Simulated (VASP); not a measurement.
# LiCl: G0W0 on PBE, by tags set and frequency points

LiCl, Fm-3m (no. 225), 2 atoms in the cell. PBE, GW; PAW potentials Cl_GW, Li_GW (PBE set).

| Tags set | Frequency points | Quasiparticle gap on the mesh (eV) | Gap of the starting point on the mesh (eV) | Quasiparticle gap at the zone centre (eV) | Starting gap at the zone centre (eV) | Correction of the gap between the band edges on the mesh (eV) | Time (s) |
|---|---|---|---|---|---|---|---|
| NOMEGA = 48, OMEGAMAX left out | 48 | 8.90 | 6.32 | 8.90 | 6.32 | 2.59 | 15 |
| NOMEGA = 48, OMEGAMAX = 30 | 48 | 8.92 | 6.32 | 8.92 | 6.32 | 2.60 | 15 |
| NOMEGA = 96, OMEGAMAX left out | 96 | 8.90 | 6.32 | 8.90 | 6.32 | 2.58 | 16 |
| NOMEGA = 96, OMEGAMAX = 30 | 96 | 8.90 | 6.32 | 8.90 | 6.32 | 2.58 | 16 |
| NOMEGA = 96, OMEGAMAX = 20 | 96 | 8.91 | 6.32 | 8.91 | 6.32 | 2.59 | 17 |
| NOMEGA = 96, OMEGAMAX = 60 | 96 | 8.91 | 6.32 | 8.91 | 6.32 | 2.59 | 17 |
| NOMEGA = 200, OMEGAMAX left out | 200 | 8.93 | 6.32 | 8.93 | 6.32 | 2.62 | 19 |
| NOMEGA = 200, OMEGAMAX = 30 | 200 | 8.90 | 6.32 | 8.90 | 6.32 | 2.59 | 22 |

Limits: the gaps are those between levels on the mesh, so a band edge that lies off it isn't seen.

## Input of the first row

INCAR.step1:
```
PREC = Accurate
ENCUT = 300
ISMEAR = 0
SIGMA = 0.05
LASPH = True
LREAL = False
GGA = PE
ALGO = Normal
EDIFF = 1E-8
NELM = 150
LWAVE = True
LCHARG = False
KPAR = 4
```

INCAR.step2, as INCAR.step1 but for:
```
- ALGO = Normal
- NELM = 150
+ ALGO = Exact
+ NELM = 1
+ ISTART = 1
+ NBANDS = 156
+ LOPTICS = True
```

INCAR.step3:
```
PREC = Accurate
ENCUT = 300
ISMEAR = 0
SIGMA = 0.05
LASPH = True
LREAL = False
GGA = PE
ALGO = EVGW0
NBANDS = 156
NBANDSGW = 8
ENCUTGW = 160
NOMEGA = 48
PRECFOCK = Fast
ISTART = 1
LWAVE = False
LCHARG = False
NELMGW = 1
KPAR = 4
```

KPOINTS:
```
k-points
0
Gamma
  4 4 4
```

POSCAR:
```
LiCl
1.0
    0.0000000000      2.5647700000      2.5647700000
    2.5647700000      0.0000000000      2.5647700000
    2.5647700000      2.5647700000      0.0000000000
Cl Li
1 1
Direct
    0.5000000000      0.5000000000      0.5000000000
    0.0000000000      0.0000000000      0.0000000000
```

Commands (each step's output is kept before the next begins):
```
cat potpaw_PBE.64/Cl_GW/POTCAR potpaw_PBE.64/Li_GW/POTCAR > POTCAR
cp INCAR.step1 INCAR
mpirun -np 4 vasp_std > vasp.out
cp INCAR.step2 INCAR
mpirun -np 4 vasp_std > vasp.out
cp INCAR.step3 INCAR
mpirun -np 4 vasp_std > vasp.out
```

Changes of the last row against the first:
```
(step 3)
- NOMEGA = 48
+ NOMEGA = 200
+ OMEGAMAX = 30
```

VASP 6.6.1 took 15 s on 4 cores (Intel Xeon Platinum 8259CL @ 2.50GHz (Skylake/Cascade Lake)), a shared host.
